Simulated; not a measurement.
**BaS: a single-point run**

Aim: a sound single-point run of BaS. The structure is shown as the input types it. The cell is built on a prototype (NiAs type) and needn't be the phase found in nature.

Program: an electronic-structure code. Level of theory: density functional or hybrid calculation with the settings of its input, plane waves (as first typed). These are calculated values, not measurements.

2 further runs of the same task are left out: 1 for a known fault of the program, 1 that didn't finish.

## (1) The system as given

The structure is hexagonal, space group P6_3/mmc (No. 194). The conventional cell has a = 4.442 Å, b = 4.442 Å, c = 7.789 Å, α = 90.00°, β = 90.00°, γ = 120.00°. Around Ba (site symmetry -3m) lie 6 S at 3.22 Å. S (site symmetry -6m2) is surrounded by 6 Ba at 3.22 Å.

Structure file:

```
Ba S
1.0
     4.44219    0.00000    0.00000
    -2.22110    3.84705    0.00000
     0.00000    0.00000    7.78946
Ba S
2 2
Direct
  0.00000 0.00000 0.00000
  0.00000 0.00000 0.50000
  0.33333 0.66667 0.25000
  0.66667 0.33333 0.75000
```

## (2) Running it

The input, input.yaml:

```yaml
crystal:
  lattice:
    - [4.4421900005, 0.0, 0.0]
    - [-2.2210950002, 3.8470493889, 0.0]
    - [0.0, 0.0, 7.7894608866]
  atoms:
    - { symbol: Ba, position: [0.0, 0.0, 0.0] }
    - { symbol: Ba, position: [0.0, 0.0, 0.5] }
    - { symbol: S, position: [0.3333333333, 0.6666666667, 0.25] }
    - { symbol: S, position: [0.6666666667, 0.3333333333, 0.75] }
kpoints:
  mp_grid: { grid: [6, 6, 2] }
hamiltonian:
  xc: pbesol
scf:
  occupations: { method: fixed }
  n_extra_bands: 5
  max_iter: 83
output:
  forces: true
  stress: true
  eigenvalues: true
basis:
  ecutwfc: 160
```

Launch:

```sh
$ dft run input.yaml --threads 4 --pin off --max-ram 3686MiB --backend cpu --events-out ev --progress --plain --runs-dir out
```

**Question.** How will this run end, and is anything wrong with its input?

The run converged and reported no error, with warnings (cutoff below recommended). Its log warns: «basis.ecutwfc = 160 eV is below the records' recommended 420 eV ...»

In the input, basis.ecutwfc is 160. The basis cutoff is far too low: the plane waves can't represent the orbitals near the cores. The potentials' recommended cutoff is 420 eV.

Run again and compare: delete basis.ecutwfc (the default then holds).

Of two timed runs behind this (inputs of 4 atoms), the shorter took 0.41 s of wall time and the longer 0.76 s, on 4 threads of Intel Xeon 6975P-C (Granite Rapids). Of these: PBEsol single point, 0.76 s. The hosts were shared with other jobs. The program was a development build.
